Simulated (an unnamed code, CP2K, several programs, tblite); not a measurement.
Energy against volume for CdS in the rocksalt structure, at fixed shape and fractional coordinates, computed by several methods (PBE and r2SCAN, where shown, with plane waves in the unnamed code); the cell shown is that of r2SCAN. It is cubic, Fm-3m (No. 225); a = 5.454 Å in the conventional setting, 20.27 Å³ an atom. Cd is surrounded by 6 S at 2.73 Å; S is surrounded by 6 Cd at 2.73 Å. The structure was generated, not taken from experiment, and needn't be the ground state; spin polarisation is off. Energies count from each curve's lowest point; fits are third-order Birch-Murnaghan.

Space group Fm-3m (No. 225). a = 5.454 Å, b = 5.454 Å, c = 5.454 Å, α = 90.00°, β = 90.00°, γ = 90.00°

| atom | site | symmetry | x | y | z |
| --- | --- | --- | --- | --- | --- |
| Cd | 4a | m-3m | 0.0000 | 0.0000 | 0.0000 |
| S | 4b | m-3m | 0.5000 | 0.0000 | 0.0000 |

GFN2-xTB (tblite), on the shape of the cell shown, as a cluster of 64 atoms at the zone centre:
```csv
V (Å³/atom),E (meV/atom)
17.841,109.65
19.058,53.39
20.274,15.21
21.491,0.00
22.707,6.56
```
This method gives a far smaller gap than DFT in a full basis, or none.
The fit gives a pressure derivative B′ of -0.4, outside the usual 2 to 7: a trait of the method or a rough curve, so no modulus is quoted.

Problem. GFN1-xTB (tblite), on the shape of the cell shown, as a cluster of 64 atoms at the zone centre, gives

| V (Å³/atom) | E (meV/atom) |
| --- | --- |
| 17.841 | 199.60 |
| 19.058 | 83.57 |
| 20.274 | 21.72 |
| 21.491 | 0.00 |
| 22.707 | 8.08 |

This method gives a far smaller gap than DFT in a full basis, or none.
What equilibrium volume and bulk modulus follow?

Solution. V₀ = 21.72 Å³ an atom and B₀ = 66 GPa.

r2SCAN, on the shape of its own relaxed cell:
```
V (Å³/atom)  E (meV/atom)
     19.058         21.31
     19.666          5.08
     20.274          0.00
     20.883          4.34
     21.491         16.65
```
V₀ = 20.28 Å³ an atom and B₀ = 82 GPa.

PBE/DZVP (CP2K), on the shape of the cell shown:
```csv
V (Å³/atom),E (meV/atom)
17.841,159.37
19.058,57.73
20.274,9.35
21.491,0.00
22.707,19.36
```
V₀ = 21.22 Å³ an atom and B₀ = 70 GPa.

PBE, on the shape of its own relaxed cell:
```
V (Å³/atom)  E (meV/atom)
     19.492         19.29
     20.114          4.62
     20.736          0.00
     21.358          3.82
     21.980         14.75
```
V₀ = 20.75 Å³ an atom and B₀ = 72 GPa.

Spin-orbit coupling is left out.

Wall times, where recorded: PBE single point in the unnamed code (5 runs, 2 atoms), 0.43 to 0.47 s each on 2 threads; r2SCAN single point in the unnamed code (5 runs, 2 atoms), 1 to 1.1 s each on 2 threads. They ran on Arm Neoverse V2. The hosts were shared with other jobs. The unnamed code was a development build.
